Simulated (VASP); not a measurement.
**GeSe in VASP: one cell, several levels of theory**

Rocksalt GeSe, under +4.0 % equal strain in all directions is computed at one geometry. Runs: PBE, r2SCAN. The results are then set beside those of the unnamed code for the same cell. This is a trial cell built on a prototype, not taken from a measured structure, and it needn't be the compound's ground state.

The runs shown are made with VASP 6.6.1. PAW datasets, plane waves. The structure was generated, not taken from experiment, and needn't be the ground state; spin polarisation is off.

### 1 The structure to begin with

The cell comes from an earlier relaxation with r2SCAN in another program.

The symmetry is Fm-3m (No. 225, cubic); conventional cell a = 5.847 Å, 24.98 Å³ an atom. Around Ge lie 6 Se at 2.92 Å; around Se lie 6 Ge at 2.92 Å.

Coordinates:

```cif
data_structure
_symmetry_space_group_name_H-M 'Fm-3m'
_symmetry_Int_Tables_number 225
_cell_length_a 5.8467
_cell_length_b 5.8467
_cell_length_c 5.8467
_cell_angle_alpha 90.000
_cell_angle_beta 90.000
_cell_angle_gamma 90.000
_cell_volume 199.86
loop_
_atom_site_label
_atom_site_type_symbol
_atom_site_symmetry_multiplicity
_atom_site_Wyckoff_symbol
_atom_site_fract_x
_atom_site_fract_y
_atom_site_fract_z
_atom_site_occupancy
Ge1 Ge 4 a 0.00000 0.00000 0.00000 1
Se1 Se 4 b 0.50000 0.00000 0.00000 1
```

### 2 PBE at this geometry

The input, INCAR:

```
ENCUT = 520.000000
SIGMA = 0.020000
EDIFF = 1.00e-07
GGA = PE
PREC = Accurate
IBRION = -1
ISIF = 2
ISMEAR = -1
NBANDS = 17
NELM = 120
NSW = 0
LASPH = .TRUE.
LCHARG = .FALSE.
LWAVE = .FALSE.
LREAL = .FALSE.
```

The input, KPOINTS:

```
KPOINTS created by Atomic Simulation Environment
0
Gamma
8 8 8
0 0 0
```

The input, KPOINTS_OPT:

```
special points
7
Reciprocal
0.0000000000 0.0000000000 0.0000000000 1
0.5000000000 0.0000000000 0.5000000000 1
0.6250000000 0.2500000000 0.6250000000 1
0.3750000000 0.3750000000 0.7500000000 1
0.5000000000 0.5000000000 0.5000000000 1
0.5000000000 0.2500000000 0.7500000000 1
0.0000000000 0.0000000000 0.5000000000 1
```

The input, POSCAR:

```
Ge Se
 1.0000000000000000
     0.0000000000000000    2.9233261879999999    2.9233261879999999
     2.9233261879999999    0.0000000000000000    2.9233261879999999
     2.9233261879999999    2.9233261879999999    0.0000000000000000
 Ge  Se
   1   1
Cartesian
  0.0000000000000000  0.0000000000000000  0.0000000000000000
  2.9233261879999999  2.9233261879999999  2.9233261879999999
```

The run uses the recommended PBE PAW datasets (20 valence electrons a neutral cell).

Launch:

```bash
$ mpirun -np 1 vasp_std
```

Standard output, without the iteration lines:

```text
POSCAR found type information on POSCAR GeSe
 POSCAR found :  2 types and       2 ions
 LDA part: xc-table for (Slater+PW92), standard interpolation
 POSCAR, INCAR and KPOINTS ok, starting setup
 FFT: planning ... GRIDC
 FFT: planning ... GRID_SOFT
 FFT: planning ... GRID
 WAVECAR not read
 entering main loop
 Start KPOINTS_OPT (optional k-point list driver)
k-point batch [1-7\7]
```

OSZICAR:

```text
N       E                     dE             d eps       ncg     rms          rms(c)
DAV:   1     0.114424270207E+03    0.11442E+03   -0.10121E+04  1102   0.229E+03
DAV:   2     0.603105611379E+01   -0.10839E+03   -0.10388E+03  1066   0.435E+02
DAV:   3    -0.812663158522E+01   -0.14158E+02   -0.14054E+02  1089   0.101E+02
DAV:   4    -0.852876095285E+01   -0.40213E+00   -0.40190E+00  1261   0.168E+01
DAV:   5    -0.853414133827E+01   -0.53804E-02   -0.53800E-02  1151   0.234E+00    0.261E+00
DAV:   6    -0.837522482397E+01    0.15892E+00   -0.45887E-01  1391   0.396E+00    0.147E+00
DAV:   7    -0.837752276693E+01   -0.22979E-02   -0.60174E-02  1106   0.118E+00    0.817E-01
DAV:   8    -0.838007938896E+01   -0.25566E-02   -0.94580E-03  1271   0.106E+00    0.166E-01
DAV:   9    -0.837970671538E+01    0.37267E-03   -0.16934E-03  1400   0.416E-01    0.528E-02
DAV:  10    -0.837977928788E+01   -0.72572E-04   -0.16684E-04  1183   0.103E-01    0.195E-02
DAV:  11    -0.837978308238E+01   -0.37945E-05   -0.18008E-05  1323   0.602E-02    0.331E-03
DAV:  12    -0.837978331166E+01   -0.22927E-06   -0.17959E-06  1339   0.175E-02    0.853E-04
DAV:  13    -0.837978322048E+01    0.91176E-07   -0.15427E-07  1022   0.440E-03
   1 F= -.83797832E+01 E0= -.83797753E+01  d E =-.159324E-04
       N       E                     dE             ncg
DAV:   1     0.726365498103E+02   -0.48909E+04      249
DAV:   2    -0.660019969200E+03   -0.73266E+03      254
DAV:   3    -0.750246897446E+03   -0.90227E+02      300
DAV:   4    -0.752569361804E+03   -0.23225E+01      296
DAV:   5    -0.752602977643E+03   -0.33616E-01      280
DAV:   6    -0.752603847578E+03   -0.86994E-03      315
DAV:   7    -0.752603878322E+03   -0.30744E-04      275
DAV:   8    -0.752603879647E+03   -0.13247E-05      330
DAV:   9    -0.752603879700E+03   -0.53153E-07      233
```

The lines after F= are the extra pass for the points of KPOINTS_OPT, at fixed density; their E is not a total energy.

From OUTCAR:

```text
k-points           NKPTS =     29   k-points in BZ     NKDIM =     29   number of bands    NBANDS=     17

   NELECT =      20.0000    total number of electrons

   dimension x,y,z NGX =    32 NGY =   32 NGZ =   32
   dimension x,y,z NGXF=    64 NGYF=   64 NGZF=   64

  energy-cutoff  :      520.00
  volume of cell :       49.96
      direct lattice vectors                 reciprocal lattice vectors
     0.000000000  2.923326188  2.923326188    -0.171038046  0.171038046  0.171038046
     2.923326188  0.000000000  2.923326188     0.171038046 -0.171038046  0.171038046
     2.923326188  2.923326188  0.000000000     0.171038046  0.171038046 -0.171038046

 k-points in reciprocal lattice and weights: KPOINTS created by Atomic Simulation Env
   0.00000000  0.00000000  0.00000000       0.002
   0.12500000  0.00000000  0.00000000       0.016
   0.25000000  0.00000000  0.00000000       0.016
   0.37500000  0.00000000  0.00000000       0.016
   0.50000000  0.00000000  0.00000000       0.008
   0.12500000  0.12500000  0.00000000       0.012
   0.25000000  0.12500000  0.00000000       0.047
   0.37500000  0.12500000  0.00000000       0.047
[... 21 more k-points ...]

 E-fermi :   3.9488

 k-point     1 :       0.0000    0.0000    0.0000
  band No.  band energies     occupation
      1     -21.1953      2.00000
      2     -21.1953      2.00000
      3     -21.1952      2.00000
      4     -21.1952      2.00000
      5     -21.1952      2.00000
      6     -10.0102      2.00000
      7      -1.9808      2.00000
      8       2.0016      2.00000
      9       2.0016      2.00000
     10       2.0016      2.00000
     11       7.6825      0.00000
     12       7.6825      0.00000
     13       7.6825      0.00000
     14      10.2046      0.00000
     15      10.2046      0.00000
     16      10.2046      0.00000
     17      12.3266      0.00000

 k-point     2 :       0.1250    0.0000    0.0000
  band No.  band energies     occupation
      1     -21.1955      2.00000
      2     -21.1955      2.00000
      3     -21.1951      2.00000
      4     -21.1948      2.00000
      5     -21.1948      2.00000
      6      -9.8833      2.00000
      7      -2.4606      2.00000
      8       2.0161      2.00000
      9       2.0161      2.00000
     10       2.2855      2.00000
     11       7.0099      0.00000
     12       7.0526      0.00000
     13       7.0526      0.00000
     14      10.1749      0.00000
     15      10.5744      0.00000
     16      10.5744      0.00000
     17      13.3047      0.00000

 k-point     3 :       0.2500    0.0000    0.0000
  band No.  band energies     occupation
      1     -21.1961      2.00000
      2     -21.1961      2.00000
      3     -21.1948      2.00000
      4     -21.1937      2.00000
      5     -21.1937      2.00000
      6      -9.5338      2.00000
      7      -3.4864      2.00000
      8       2.0759      2.00000
      9       2.0759      2.00000
     10       2.8124      2.00000
     11       5.8242      0.00000
     12       5.9641      0.00000
     13       5.9641      0.00000
     14      10.5845      0.00000
     15      11.6159      0.00000
     16      11.6159      0.00000
     17      15.2988      0.00000

 k-point     4 :       0.3750    0.0000    0.0000
  band No.  band energies     occupation
      1     -21.1967      2.00000
      2     -21.1967      2.00000
      3     -21.1946      2.00000
      4     -21.1926      2.00000
      5     -21.1926      2.00000
      6      -9.0891      2.00000
      7      -4.4726      2.00000
      8       2.1848      2.00000
      9       2.1848      2.00000
     10       3.3336      2.00000
     11       4.7693      0.00000
     12       5.1017      0.00000
     13       5.1017      0.00000
     14      11.7464      0.00000
     15      13.2445      0.00000
     16      13.2446      0.00000
     17      15.5530      0.00000

[... the tables of k-points 5 to 29 left out ...]

  Total       -1.3911665     -1.3911665     -1.3911665     -0.0000000      0.0000000      0.0000000
  in kB      -44.6095522    -44.6095522    -44.6095522     -0.0000000      0.0000000      0.0000000
  external PRESSURE =     -44.6095522 kB  Pullay stress =       0.0000000 kB

 POSITION                                       TOTAL-FORCE (eV/Angst)
 -----------------------------------------------------------------------------------
      0.00000      0.00000      0.00000        -0.000000      0.000000     -0.000000
      2.92333      2.92333      2.92333         0.000000     -0.000000      0.000000
 -----------------------------------------------------------------------------------
    total drift:                                0.000000     -0.000000     -0.000000

  FREE ENERGIE OF THE ION-ELECTRON SYSTEM (eV)
  ---------------------------------------------------
  free  energy   TOTEN  =        -8.3797832205 eV

  energy  without entropy=       -8.3797672881  energy(sigma->0) =       -8.37977525
```

Hardware: 1 MPI rank of Intel Xeon Platinum 8488C, shared host.

The levels at the points of KPOINTS_OPT are read from vasprun.xml.

Band energies at the special points (eV, zero at the top of v, the last band that the electrons fill by count):

| point | v−1 | v | c | c+1 |
| --- | --- | --- | --- | --- |
| Γ | -1.84 | -1.84 | 3.84 | 3.84 |
| X | -3.42 | -3.42 | 3.47 | 5.10 |
| U | -2.94 | -2.59 | 3.37 | 3.40 |
| K | -2.94 | -2.59 | 3.37 | 3.40 |
| L | -1.59 | 0.00 | 0.22 | 0.93 |
| W | -4.55 | -0.76 | 1.23 | 5.25 |

Gap with PBE: 0.22 eV, direct (L). Pressure: -4.46 GPa; the forces vanish within 0.01 eV/Å.

### 3 r2SCAN

The input, INCAR:

```
ENCUT = 520.000000
SIGMA = 0.010000
EDIFF = 1.00e-07
ALGO = Normal
METAGGA = R2SCAN
PREC = Accurate
IBRION = -1
ISIF = 2
ISMEAR = 0
NBANDS = 17
NELM = 120
NSW = 0
LASPH = .TRUE.
LCHARG = .TRUE.
LELF = .TRUE.
LWAVE = .FALSE.
LREAL = .FALSE.
```

KPOINTS is that of step 2.

KPOINTS_OPT is that of step 2.

POSCAR is that of step 2.

Launch:

```bash
$ mpirun -np 1 vasp_std
```

Standard output, without the iteration lines:

```text
POSCAR found type information on POSCAR GeSe
 POSCAR found :  2 types and       2 ions
 -----------------------------------------------------------------------------
|                                                                             |
|                                                                             |
|     You enforced a specific xc type in the INCAR file but a different       |
|     I HOPE YOU KNOW WHAT YOU ARE DOING!                                     |
|                                                                             |
 -----------------------------------------------------------------------------

 LDA part: xc-table for (None), standard interpolation
 POSCAR, INCAR and KPOINTS ok, starting setup
 FFT: planning ... GRIDC
 FFT: planning ... GRID_SOFT
 FFT: planning ... GRID
 WAVECAR not read
 entering main loop
 Start KPOINTS_OPT (optional k-point list driver)
k-point batch [1-7\7]
```

OSZICAR:

```text
N       E                     dE             d eps       ncg     rms          rms(c)
DAV:   1     0.949914202471E+02    0.94991E+02   -0.10354E+04  1093   0.235E+03
DAV:   2    -0.161548797616E+02   -0.11115E+03   -0.10653E+03  1074   0.446E+02
DAV:   3    -0.307063903916E+02   -0.14552E+02   -0.14446E+02  1073   0.104E+02
DAV:   4    -0.311189298881E+02   -0.41254E+00   -0.41231E+00  1229   0.173E+01
DAV:   5    -0.311244282208E+02   -0.54983E-02   -0.54980E-02  1159   0.241E+00    0.292E+00
DAV:   6    -0.283325958679E+02    0.27918E+01   -0.70143E-01  1082   0.100E+01    0.196E+00
DAV:   7    -0.283411702795E+02   -0.85744E-02   -0.10932E-01  1225   0.259E+00    0.888E-01
DAV:   8    -0.283471978172E+02   -0.60275E-02   -0.99763E-03  1266   0.125E+00    0.186E-01
DAV:   9    -0.283479516984E+02   -0.75388E-03   -0.16568E-03  1237   0.296E-01    0.937E-02
DAV:  10    -0.283479739859E+02   -0.22287E-04   -0.38874E-04  1363   0.265E-01    0.251E-02
DAV:  11    -0.283480010513E+02   -0.27065E-04   -0.27438E-05  1163   0.446E-02    0.248E-02
DAV:  12    -0.283479933294E+02    0.77218E-05   -0.48925E-05  1351   0.107E-01    0.151E-03
DAV:  13    -0.283479937413E+02   -0.41187E-06   -0.12613E-06  1083   0.967E-03    0.131E-03
DAV:  14    -0.283479938412E+02   -0.99920E-07   -0.62926E-08   951   0.284E-03
   1 F= -.28347994E+02 E0= -.28347994E+02  d E =-.506362E-15
       N       E                     dE             ncg
DAV:   1     0.124723349204E+02   -0.49511E+04      249
DAV:   2    -0.749287536701E+03   -0.76176E+03      246
DAV:   3    -0.844564967601E+03   -0.95277E+02      300
DAV:   4    -0.847063961561E+03   -0.24990E+01      304
DAV:   5    -0.847099408727E+03   -0.35447E-01      288
DAV:   6    -0.847100357392E+03   -0.94867E-03      331
DAV:   7    -0.847100392335E+03   -0.34943E-04      296
DAV:   8    -0.847100393373E+03   -0.10375E-05      289
DAV:   9    -0.847100393417E+03   -0.43965E-07      259
```

From OUTCAR:

```text
k-points           NKPTS =     29   k-points in BZ     NKDIM =     29   number of bands    NBANDS=     17

   NELECT =      20.0000    total number of electrons

   dimension x,y,z NGX =    32 NGY =   32 NGZ =   32
   dimension x,y,z NGXF=    64 NGYF=   64 NGZF=   64

  energy-cutoff  :      520.00
  volume of cell :       49.96
      direct lattice vectors                 reciprocal lattice vectors
     0.000000000  2.923326188  2.923326188    -0.171038046  0.171038046  0.171038046
     2.923326188  0.000000000  2.923326188     0.171038046 -0.171038046  0.171038046
     2.923326188  2.923326188  0.000000000     0.171038046  0.171038046 -0.171038046

 k-points in reciprocal lattice and weights: KPOINTS created by Atomic Simulation Env
   0.00000000  0.00000000  0.00000000       0.002
   0.12500000  0.00000000  0.00000000       0.016
   0.25000000  0.00000000  0.00000000       0.016
   0.37500000  0.00000000  0.00000000       0.016
   0.50000000  0.00000000  0.00000000       0.008
   0.12500000  0.12500000  0.00000000       0.012
   0.25000000  0.12500000  0.00000000       0.047
   0.37500000  0.12500000  0.00000000       0.047
[... 21 more k-points ...]

 E-fermi :   3.8053

 k-point     1 :       0.0000    0.0000    0.0000
  band No.  band energies     occupation
      1     -22.1231      2.00000
      2     -22.1231      2.00000
      3     -22.1200      2.00000
      4     -22.1200      2.00000
      5     -22.1200      2.00000
      6     -10.7981      2.00000
      7      -2.1971      2.00000
      8       1.6454      2.00000
      9       1.6455      2.00000
     10       1.6455      2.00000
     11       7.7336      0.00000
     12       7.7336      0.00000
     13       7.7336      0.00000
     14      10.5186      0.00000
     15      10.5186      0.00000
     16      10.5186      0.00000
     17      12.6035      0.00000

 k-point     2 :       0.1250    0.0000    0.0000
  band No.  band energies     occupation
      1     -22.1232      2.00000
      2     -22.1232      2.00000
      3     -22.1199      2.00000
      4     -22.1197      2.00000
      5     -22.1197      2.00000
      6     -10.6644      2.00000
      7      -2.7499      2.00000
      8       1.6648      2.00000
      9       1.6648      2.00000
     10       2.0039      2.00000
     11       7.0697      0.00000
     12       7.0697      0.00000
     13       7.0794      0.00000
     14      10.4851      0.00000
     15      10.8998      0.00000
     16      10.8998      0.00000
     17      13.6357      0.00000

 k-point     3 :       0.2500    0.0000    0.0000
  band No.  band energies     occupation
      1     -22.1238      2.00000
      2     -22.1238      2.00000
      3     -22.1197      2.00000
      4     -22.1187      2.00000
      5     -22.1187      2.00000
      6     -10.2958      2.00000
      7      -3.8894      2.00000
      8       1.7365      2.00000
      9       1.7365      2.00000
     10       2.6460      2.00000
     11       5.8900      0.00000
     12       5.9229      0.00000
     13       5.9229      0.00000
     14      10.9082      0.00000
     15      11.9783      0.00000
     16      11.9783      0.00000
     17      15.9106      0.00000

 k-point     4 :       0.3750    0.0000    0.0000
  band No.  band energies     occupation
      1     -22.1244      2.00000
      2     -22.1244      2.00000
      3     -22.1194      2.00000
      4     -22.1177      2.00000
      5     -22.1177      2.00000
      6      -9.8256      2.00000
      7      -4.9603      2.00000
      8       1.8582      2.00000
      9       1.8582      2.00000
     10       3.2493      2.00000
     11       4.8124      0.00000
     12       5.0152      0.00000
     13       5.0152      0.00000
     14      12.1195      0.00000
     15      13.6688      0.00000
     16      13.6688      0.00000
     17      16.0620      0.00000

[... the tables of k-points 5 to 29 left out ...]

  Total       -1.8232328     -1.8232328     -1.8232328      0.0000000     -0.0000000     -0.0000000
  in kB      -58.4643154    -58.4643154    -58.4643154      0.0000000     -0.0000000     -0.0000000
  external PRESSURE =     -58.4643154 kB  Pullay stress =       0.0000000 kB

 POSITION                                       TOTAL-FORCE (eV/Angst)
 -----------------------------------------------------------------------------------
      0.00000      0.00000      0.00000        -0.000000     -0.000000     -0.000000
      2.92333      2.92333      2.92333         0.000000      0.000000      0.000000
 -----------------------------------------------------------------------------------
    total drift:                                0.000000     -0.000000     -0.000000

  FREE ENERGIE OF THE ION-ELECTRON SYSTEM (eV)
  ---------------------------------------------------
  free  energy   TOTEN  =       -28.3479938412 eV

  energy  without entropy=      -28.3479938412  energy(sigma->0) =      -28.34799384
```

Hardware: 1 MPI rank of Intel Xeon Platinum 8488C, shared host.

The levels at the points of KPOINTS_OPT are read from vasprun.xml.

Band energies at the special points (eV, zero at the top of v, the last band that the electrons fill by count):

| point | v−1 | v | c | c+1 |
| --- | --- | --- | --- | --- |
| Γ | -2.11 | -2.11 | 3.98 | 3.98 |
| X | -3.72 | -3.72 | 3.78 | 5.31 |
| U | -3.21 | -2.77 | 3.45 | 3.58 |
| K | -3.21 | -2.77 | 3.45 | 3.58 |
| L | -1.82 | 0.00 | 0.36 | 0.91 |
| W | -4.86 | -0.92 | 1.27 | 5.51 |

r2SCAN gives a direct gap of 0.36 eV at L. Pressure: -5.85 GPa; the forces vanish within 0.01 eV/Å.

Axes a, b and c in the maps are those of this run's conventional cell (a, b, c = 5.847, 5.847, 5.847 Å).

Density in a lattice plane of the grid's cell (edges 5.85 and 5.85 Å, at 0.000 of the third edge), which holds Ge and Se.

Values in e/Å³, 12 rows by 12 columns:
```
 7.12  2.41  0.28  0.18  0.42  0.80  0.66  0.80  0.42  0.18  0.28  2.41
 0.43  0.28  0.12  0.09  0.18  0.42  0.58  0.42  0.18  0.09  0.12  0.28
 0.24  0.18  0.09  0.05  0.09  0.18  0.24  0.18  0.09  0.05  0.09  0.18
 0.58  0.42  0.18  0.09  0.12  0.28  0.43  0.28  0.12  0.09  0.18  0.42
 0.66  0.80  0.42  0.18  0.28  2.41  7.12  2.41  0.28  0.18  0.42  0.80
-0.29  0.66  0.58  0.24  0.43  7.12 19.05  7.12  0.43  0.24  0.58  0.66
 0.66  0.80  0.42  0.18  0.28  2.41  7.12  2.41  0.28  0.18  0.42  0.80
 0.58  0.42  0.18  0.09  0.12  0.28  0.43  0.28  0.12  0.09  0.18  0.42
 0.24  0.18  0.09  0.05  0.09  0.18  0.24  0.18  0.09  0.05  0.09  0.18
 0.43  0.28  0.12  0.09  0.18  0.42  0.58  0.42  0.18  0.09  0.12  0.28
 7.12  2.41  0.28  0.18  0.42  0.80  0.66  0.80  0.42  0.18  0.28  2.41
19.05  7.12  0.43  0.24  0.58  0.66 -0.29  0.66  0.58  0.24  0.43  7.12
```
Columns run along the first of these edges and rows up along the second, over one cell in 12 and 12 even steps from the bottom left corner. Atoms in the plane (fractional): Ge at (0.00, 0.00), Ge at (0.50, 0.50), Se at (0.00, 0.50), Se at (0.50, 0.00).

ELF in the same plane.

Ten even steps from '0' (0.05) to '9' (0.88):
```
323544479987678997444532
445543368999999986334554
554431147899999874113445
443210013678887631001234
543210001234543210001234
887631001234443210013678
999874113445554431147899
999986334554445543368999
678997444532323544479987
468997545534943554579986
678997444532323544479987
999986334554445543368999
999874113445554431147899
887631001234443210013678
543210001234543210001234
443210013678887631001234
554431147899999874113445
445543368999999986334554
323544479987678997444532
943554579986468997545534
```
Columns run along the first of these edges and rows up along the second, over one cell in 24 and 20 even steps from the bottom left corner. Atoms in the plane (fractional): Ge at (0.00, 0.00), Ge at (0.50, 0.50), Se at (0.00, 0.50), Se at (0.50, 0.00).

Both are smooth fields of the valence electrons: close to the nuclei they are not physical.

The highest ELF values outside the cores: 0.86 in the shell around Se, 0.9 Å from Se; 0.52 in the shell around Ge, 0.8 Å from Ge.

### 4 Summary

| level | gap (eV) | pressure (GPa) | unnamed code: gap (eV) | unnamed code: pressure (GPa) |
| --- | --- | --- | --- | --- |
| PBE | 0.22 | -4.46 | 0.22 | -4.49 |
| r2SCAN | 0.36 | -5.85 | 0.37 | -5.79 |

The gap runs from 0.22 eV (PBE) to 0.36 eV (r2SCAN). At this one volume the pressure spans -5.8 GPa (r2SCAN) to -4.5 GPa (PBE): PBE wants the largest cell and r2SCAN the smallest. The two programs agree on the gap within 0.01 eV, far less than the spread between functionals. Each program uses its own PAW datasets and cutoff. VASP's cell holds 20 valence electrons and the unnamed code's 30.

Wall-clock times with 2 atoms in the input: PBE single point, 16 s; r2SCAN single point, 61 s. They ran on one MPI rank of Intel Xeon Platinum 8488C. Each time covers all that its run computed. The machines were shared with other jobs, which can slow a run.
